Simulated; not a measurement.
input.yaml

```yaml
crystal:
  lattice:
    - [-3.3068825515, 3.3028745083, 1.3396764657]
    - [3.3028745083, -3.3068825515, 1.3396764657]
    - [1.6889419891, 1.6889419891, -1.3470172041]
  atoms:
    - { symbol: Pd, position: [0.9999188199, 8.11801e-05, 1.0], spin: 0.5 }
    - { symbol: Pd, position: [0.7500811801, 0.2499188199, 0.5], spin: 0.5 }
hamiltonian:
  xc: pbe
  pseudopotentials:
    kind: paw
    paw:
      Pd: "pseudopotentials/Pd.paw"
basis:
  ecutwfc: 420
  fft_grid_basis: typed
kpoints:
  mp_grid: { grid: [15, 15, 15], shift: [0, 0, 0] }
magnetization:
  spin_polarized: true
scf:
  occupations: { method: fermi_dirac, width: 0.05 }
  lower_state_search: "off"
output:
  stress: true
  write_density: true
  write_potential: true
  elf: true
  volumetric_format: npy
```

Terminal output

```
Engine: dft, x86_64-unknown-linux-gnu
Pseudopotentials: kind: paw
Pseudopotential: Pd, paw, valence charge 18, recommended cutoff 420 eV (normal) 
Functional definition: PBE
  parameter kappa = 0.804
  parameter beta = 0.06672455060314922
  exchange = pbe_x(kappa = kappa, mu = beta*pi^2/3)
  correlation = pbe_c(beta = beta)
Crystal: 2 atoms, lattice volume = 29.875 Å³
Basis set: ecut = 420 eV, 581 PW (Γ)
Bands: 23, of which v1, the nominal top of the filled ones, is band 18 counted from 1 (17 counted from 0)
Symmetry: 4 space group operations
Space group: C2/c (ITA 15), of the structure as read, at distance tolerance 3.1e-5 Å
Magnetic group: BNS 15.85 (UNI 92), of the structure as read, at distance tolerance 3.1e-5 Å
k-points: 904 of 3375
Non-local potential: Pd, projectors of the file, l = 0: 2, l = 1: 2, l = 2: 2, l = 3: 1
PAW form: soft (Blöchl's): semilocal exchange-correlation on the pseudo side does not see the compensation charge
PAW one-centre angular grid: Pd, 590 points (default); XC on 64 Gauss nodes
Initial density: superposition of atomic densities (chi_scale 0.1, normalization cell)
Starting moments: Σ|m| = 1 μB on 2 of 2 sites
Initial wavefunctions: pseudopotential atomic-orbital guess
Functional: x = pbe(κ = 0.804, μ = 0.2195149727645171), c = pbe(β = 0.06672455060314922)
SCF iter   1: F=—  HF=-13947.328150 eV  |F-HF|=—  |Δ(HF+E_count)|=         —  Δρ=8.79e-2 (↑8.79e-2 ↓6.55e-2)  dr2=6.87e0  dr2_m=7.08e-2  M=0.553 μB ∫|m|=0.572 μB  β_m=0.30  ethr=3.10e-3  ⟨swp⟩=5.2  Hψ=178714  notcnv=0
spin=Collinear: Kerker preconditioning applied to the charge; magnetization (m = ρ↑ − ρ↓) channel mixes plain (no charge-response kernel on spin).
SCF iter   2: F=—  HF=-13946.134676 eV  |F-HF|=—  |Δ(HF+E_count)|=    1.19e0  Δρ=5.26e-2 (↑5.26e-2 ↓3.86e-2)  dr2=2.37e0  dr2_m=3.80e-2  M=0.531 μB ∫|m|=0.557 μB  β_m=0.30  ethr=3.10e-3  ⟨swp⟩=2.6  Hψ=85225  notcnv=0  defer=639
SCF iter   3: F=—  HF=-13945.537161 eV  |F-HF|=—  |Δ(HF+E_count)|=   5.98e-1  Δρ=1.92e-2 (↑1.39e-2 ↓1.92e-2)  dr2=1.01e-1  dr2_m=1.84e-2  M=0.526 μB ∫|m|=0.555 μB  β_m=0.30  ethr=3.10e-3  ⟨swp⟩=2.2  Hψ=67786  notcnv=0  defer=640
SCF iter   4: F=—  HF=-13945.543265 eV  |F-HF|=—  |Δ(HF+E_count)|=   6.10e-3  Δρ=7.85e-3 (↑7.85e-3 ↓6.56e-3)  dr2=6.28e-3  dr2_m=1.26e-2  M=0.497 μB ∫|m|=0.527 μB  β_m=0.30  ethr=2.81e-4  ⟨swp⟩=2.0  Hψ=93217  notcnv=0  defer=792
SCF iter   5: F=—  HF=-13945.545921 eV  |F-HF|=—  |Δ(HF+E_count)|=   2.66e-3  Δρ=5.87e-3 (↑5.87e-3 ↓5.85e-3)  dr2=1.22e-3  dr2_m=8.58e-3  M=0.472 μB ∫|m|=0.504 μB  β_m=0.30  ethr=1.74e-5  ⟨swp⟩=2.3  Hψ=57267  notcnv=0  defer=792
SCF iter   6: F=—  HF=-13945.547470 eV  |F-HF|=—  |Δ(HF+E_count)|=   1.55e-3  Δρ=4.83e-3 (↑4.83e-3 ↓4.67e-3)  dr2=5.29e-5  dr2_m=6.16e-3  M=0.450 μB ∫|m|=0.481 μB  β_m=0.30  ethr=3.39e-6  ⟨swp⟩=2.0  Hψ=67499  notcnv=0  defer=792
SCF iter   7: F=—  HF=-13945.548290 eV  |F-HF|=—  |Δ(HF+E_count)|=   8.20e-4  Δρ=4.14e-3 (↑4.14e-3 ↓4.05e-3)  dr2=2.90e-5  dr2_m=4.57e-3  M=0.429 μB ∫|m|=0.461 μB  β_m=0.30  ethr=1.47e-7  ⟨swp⟩=2.1  Hψ=62575  notcnv=0  defer=792
SCF iter   8: F=—  HF=-13945.548885 eV  |F-HF|=—  |Δ(HF+E_count)|=   5.96e-4  Δρ=3.60e-3 (↑3.54e-3 ↓3.60e-3)  dr2=2.53e-6  dr2_m=3.49e-3  M=0.410 μB ∫|m|=0.442 μB  β_m=0.30  ethr=8.05e-8  ⟨swp⟩=2.4  Hψ=75178  notcnv=0  defer=792
SCF iter   9: F=—  HF=-13945.549363 eV  |F-HF|=—  |Δ(HF+E_count)|=   4.77e-4  Δρ=3.18e-3 (↑3.16e-3 ↓3.18e-3)  dr2=7.61e-7  dr2_m=2.75e-3  M=0.393 μB ∫|m|=0.424 μB  β_m=0.30  ethr=7.02e-9  ⟨swp⟩=2.1  Hψ=68032  notcnv=0  defer=792
Mixer restart at iter 9: flushing history
spin-set hold released at iteration 9 (site moments contracting): the magnetisation degrees of freedom join the quasi-Newton model from the next iteration; the mixer history was flushed
SCF iter  10: F=—  HF=-13945.549745 eV  |F-HF|=—  |Δ(HF+E_count)|=   3.82e-4  Δρ=2.86e-3 (↑2.84e-3 ↓2.86e-3)  dr2=8.71e-7  dr2_m=2.22e-3  M=0.377 μB ∫|m|=0.407 μB  β_m=0.26  ethr=2.11e-9  ⟨swp⟩=2.1  Hψ=74260  notcnv=0  defer=792
SCF iter  11: F=—  HF=-13945.550805 eV  |F-HF|=—  |Δ(HF+E_count)|=   1.06e-3  Δρ=2.01e-3 (↑2.01e-3 ↓1.98e-3)  dr2=6.41e-7  dr2_m=1.09e-3  M=0.318 μB ∫|m|=0.344 μB  β_m=0.47  ethr=2.11e-9  ⟨swp⟩=3.0  Hψ=92331  notcnv=0  defer=792
SCF iter  12: F=—  HF=-13945.551989 eV  |F-HF|=—  |Δ(HF+E_count)|=   1.18e-3  Δρ=9.70e-4 (↑9.14e-4 ↓9.70e-4)  dr2=6.58e-6  dr2_m=2.40e-4  M=0.208 μB ∫|m|=0.226 μB  β_m=0.83  ethr=1.78e-9  ⟨swp⟩=3.7  Hψ=111346  notcnv=0  defer=792
SCF iter  13: F=—  HF=-13945.552730 eV  |F-HF|=—  |Δ(HF+E_count)|=   7.41e-4  Δρ=3.30e-4 (↑3.30e-4 ↓1.99e-4)  dr2=3.32e-5  dr2_m=1.03e-5  M=0.047 μB ∫|m|=0.051 μB  β_m=0.82  ethr=1.78e-9  ⟨swp⟩=3.9  Hψ=118820  notcnv=0  defer=792
SCF iter  14: F=—  HF=-13945.552763 eV  |F-HF|=—  |Δ(HF+E_count)|=   3.21e-5  Δρ=8.14e-5 (↑5.68e-5 ↓8.14e-5)  dr2=3.29e-6  dr2_m=3.45e-7  M=0.007 μB ∫|m|=0.008 μB  β_m=0.74  ethr=1.78e-9  ⟨swp⟩=3.4  Hψ=103286  notcnv=0  defer=792
iter 15 did not close the SCF: its close was put off for a magnetic moment that had not settled (scf_convergence_deferred on its scf_iter line)
SCF iter  15: F=-13945.552762 eV  HF=-13945.552762 eV  |F-HF|=7.89e-9  |Δ(HF+E_count)|=   4.61e-8  Δρ=1.20e-5 (↑1.20e-5 ↓1.11e-5)  dr2=3.24e-8  dr2_m=2.04e-8  M=-0.000 μB ∫|m|=0.000 μB  β_m=0.87  ethr=2.78e-10  ⟨swp⟩=7.5  Hψ=263384  notcnv=0
iter 16 did not close the SCF: its close was put off for a magnetic moment that had not settled (scf_convergence_deferred on its scf_iter line)
SCF iter  16: F=-13945.552763 eV  HF=-13945.552763 eV  |F-HF|=1.02e-10  |Δ(HF+E_count)|=   4.43e-9  Δρ=2.10e-6 (↑2.10e-6 ↓1.96e-6)  dr2=1.01e-9  dr2_m=5.28e-10  M=-0.000 μB ∫|m|=0.000 μB  β_m=0.94  ethr=8.99e-11  ⟨swp⟩=4.4  Hψ=220678  notcnv=0
```

The run was cut off at its time limit.

Time and hardware: the PBE equation of state behind this (2 atoms in its input) was stopped at its time limit after 3.6 min of wall time on one thread of Intel Xeon Platinum 8259CL (Skylake/Cascade Lake). Command: `dft run input.yaml --threads 1 --pin off --max-ram 3584MiB --backend cpu --events-out ev --progress --plain --runs-dir out`. The host was shared with other jobs. The program was a development build.
